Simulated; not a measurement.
Computed with an electronic-structure code, DFT PBE, scalar-relativistic, plane waves, PAW, and for the lanthanide a 4f-in-core norm-conserving potential. Settings: cutoff 690 eV, Γ-centred meshes spaced at most about 0.3 Å⁻¹, and about 0.25 Å⁻¹ or finer for metals (2π included), Gaussian smearing. No spin polarisation.

Each guess is relaxed in cell and atoms at zero pressure, on a coarse mesh first where it starts far from rest and then on a converged one. The steps can't lower the symmetry of the start, but it can rise. Energies are static (0 K, no zero-point motion).

This guess for HoAs isn't its lowest structure:

```
Ho As
1.0
     3.52751    0.00000    0.00000
     0.00000    3.52751    0.00000
     0.00000    0.00000    3.52751
Ho As
1 1
Cartesian
  0.0000 0.0000 0.0000
  1.7638 1.7638 1.7638
```

Task: Where does the relaxation end?

Result: Pm-3m at 21.9 Å³/atom → Pm-3m (caesium chloride type) at 22.4 Å³/atom. Conventional cell: a = 3.550 Å. Around Ho lie 8 As at 3.07 Å and 6 Ho at 3.55 Å; As is surrounded by 8 Ho at 3.07 Å and 6 As at 3.55 Å.

```cif
data_structure
_symmetry_space_group_name_H-M 'Pm-3m'
_symmetry_Int_Tables_number 221
_cell_length_a 3.5499
_cell_length_b 3.5499
_cell_length_c 3.5499
_cell_angle_alpha 90.000
_cell_angle_beta 90.000
_cell_angle_gamma 90.000
_cell_volume 44.74
loop_
_atom_site_label
_atom_site_type_symbol
_atom_site_symmetry_multiplicity
_atom_site_Wyckoff_symbol
_atom_site_fract_x
_atom_site_fract_y
_atom_site_fract_z
_atom_site_occupancy
Ho1 Ho 1 a 0.00000 0.00000 0.00000 1
As1 As 1 b 0.50000 0.50000 0.50000 1
```

Task: Compare it with the lowest HoAs structure at this level.

Result: It lies 0.49 eV/atom above the lowest of the 7 forms computed, a structure that the Crystallography Open Database (COD) lists, of the rock salt type. Space group Fm-3m (No. 225), cubic, a = 5.787 Å. Around Ho lie 6 As at 2.89 Å; around As lie 6 Ho at 2.89 Å. That form has 24.2 Å³/atom and no gap on its mesh, nor has the guess's end. Counting As atoms around Ho (those within 1.25 times the shortest such distance or 1.15 times the sum of covalent radii, 1.27 where that leaves under three), the guess's end has Ho 8 and the lowest form has Ho 6.

Some structure types and database cells were kept out of the candidates from the start, so a known form may be missing.

The lanthanide is trivalent by construction, without f bands, f moments or other valences.
